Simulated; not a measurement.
Cs2PbCl6, a known structure type with other elements, at an estimated volume

```
Pb Cs Cl
1.0
     0.00000    5.14517    5.14517
     5.14517    0.00000    5.14517
     5.14517    5.14517    0.00000
Pb Cs Cl
1 2 6
Direct
  0.00000 0.00000 0.00000
  0.25000 0.25000 0.25000
  0.75000 0.75000 0.75000
  0.75500 0.24500 0.24500
  0.24500 0.75500 0.24500
  0.24500 0.75500 0.75500
  0.75500 0.24500 0.75500
  0.24500 0.24500 0.75500
  0.75500 0.75500 0.24500
```

The numbers come from plane-wave PAW DFT: PBE, no spin polarisation, 420 eV, 5×5×5 Γ-centred k points, fermi-dirac occupations (width 0.1 eV). Nothing was relaxed.

Question: What do density and ELF say about some of the short contacts?

Answer: Pb–Cl at 2.52 Å: least valence density 0.47 e/Å³ and ELF 0.34 there. Cs–Cl at 3.64 Å: least valence density 0.06 e/Å³ and ELF 0.03 there, a closed-shell (ionic or weak) contact. These are pseudo-fields; inside the PAW spheres they differ from the all-electron ones.

Question: Give the Bader charges.

Answer: Bader charges in e: Cs +0.86, Pb +1.65, Cl -0.56. In the mean Pb gives up most and Cl takes most.

Question: Which atom feels the largest force, and which way?

Answer: The largest is on Cl4 (and as large on other atoms): 0.35 eV/Å, components (0.35, 0.00, 0.00). It makes 180° with the line to a nearest neighbour, Pb1 at 2.52 Å, pointing away from it.

Question: What is the formation energy?

Answer: -1.36 eV an atom against the elements' usual phases (free molecules for gases, crystals otherwise, with no correction for O₂ or N₂), so it is bound against them; other compounds may still compete. Relaxing would lower it.

Question: What does the stress say?

Answer: The pressure is 3.0 GPa (compression positive), so with the atoms held at these fractions the cell would first expand.

Question: What is the character of the valence top and the conduction bottom?

Answer: Within 0.7 eV of the edges, the states project mainly on Cl p (98 %) below the gap and on Cl p (63 %) and Pb s (31 %) above it.

Question: What is the band gap?

Answer: The gap is 1.43 eV, direct at the points sampled. A semilocal functional usually gives too small a gap.

Origin: a known structure type with other elements, at an estimated volume, so it need not be a known compound. Caveats: no spin-orbit coupling, which can shift this gap by tenths of an eV.

The run behind this (9 atoms in its input) took 82 s (wall time) on one thread (processor not recorded). The program was a development build.
